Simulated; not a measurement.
## Where the states of Na₃P lie

```cif
data_structure
_symmetry_space_group_name_H-M 'Fm-3m'
_symmetry_Int_Tables_number 225
_cell_length_a 6.9935
_cell_length_b 6.9935
_cell_length_c 6.9935
_cell_angle_alpha 90.000
_cell_angle_beta 90.000
_cell_angle_gamma 90.000
_cell_volume 342.04
loop_
_atom_site_label
_atom_site_type_symbol
_atom_site_symmetry_multiplicity
_atom_site_Wyckoff_symbol
_atom_site_fract_x
_atom_site_fract_y
_atom_site_fract_z
_atom_site_occupancy
P1 P 4 a 0.00000 0.00000 0.00000 1
Na1 Na 4 b 0.50000 0.00000 0.00000 1
Na2 Na 8 c 0.25000 0.75000 0.75000 1
```

The runs use the primitive cell with vectors (0.000, 3.497, 3.497), (3.497, 0.000, 3.497), (3.497, 3.497, 0.000) Å, to which the k mesh refers.

The cell was built from the D03 type and relaxed in the same program, and has space group Fm-3m; it needn't be a known or the stable phase.

The calculation used DFT, PBE, all-electron LAPW, scalar-relativistic.

Settings: a Γ-centred 9×9×9 k mesh, Fermi–Dirac smearing of 0.08 eV, basis error target 0.5 meV/atom, no spin polarisation.

States per eV and cell, averaged over 0.6 eV, from -2.8 to 3.6 eV, with energies (bin centres) from the valence-band top; empty bins are left out. The partial columns, the largest 3 alone, are projections on Löwdin-orthogonalised atomic shells (those that the program's projection atoms carry: the occupied ones and, for some elements, an empty d or f shell; other empty shells have no column), summed over atoms of an element. Weights on diffuse s and p shells depend on that basis and aren't pure angular character.

| E (eV) | total | P 3p | Na 3s | P 3s |
| --- | --- | --- | --- | --- |
| -2.6 | 0.20 | 0.11 | 0.09 | 0.00 |
| -2.0 | 2.74 | 1.61 | 1.00 | 0.08 |
| -1.4 | 1.38 | 0.98 | 0.33 | 0.04 |
| -0.8 | 3.32 | 2.85 | 0.32 | 0.02 |
| -0.2 | 2.36 | 2.22 | 0.04 | 0.00 |
| 1.0 | 0.02 | 0.01 | 0.01 | 0.01 |
| 1.6 | 0.37 | 0.06 | 0.25 | 0.03 |
| 2.2 | 1.35 | 0.27 | 0.86 | 0.11 |
| 2.8 | 1.59 | 0.25 | 1.08 | 0.09 |
| 3.4 | 1.08 | 0.12 | 0.74 | 0.02 |

(1) Which of the resolved shells contributes most in the top eV of the valence band?

## Answers

(1) P 3p, with 89 % of all states there; Na 3s follows with 6 %.

The run behind this (4 atoms in its input) took 17 s on one thread (processor not recorded). Launch command: `dft run input.yaml --threads 1 --pin off --max-ram 3072MiB --backend cpu --events-out ev --progress --plain --runs-dir out`. The program was a development build.
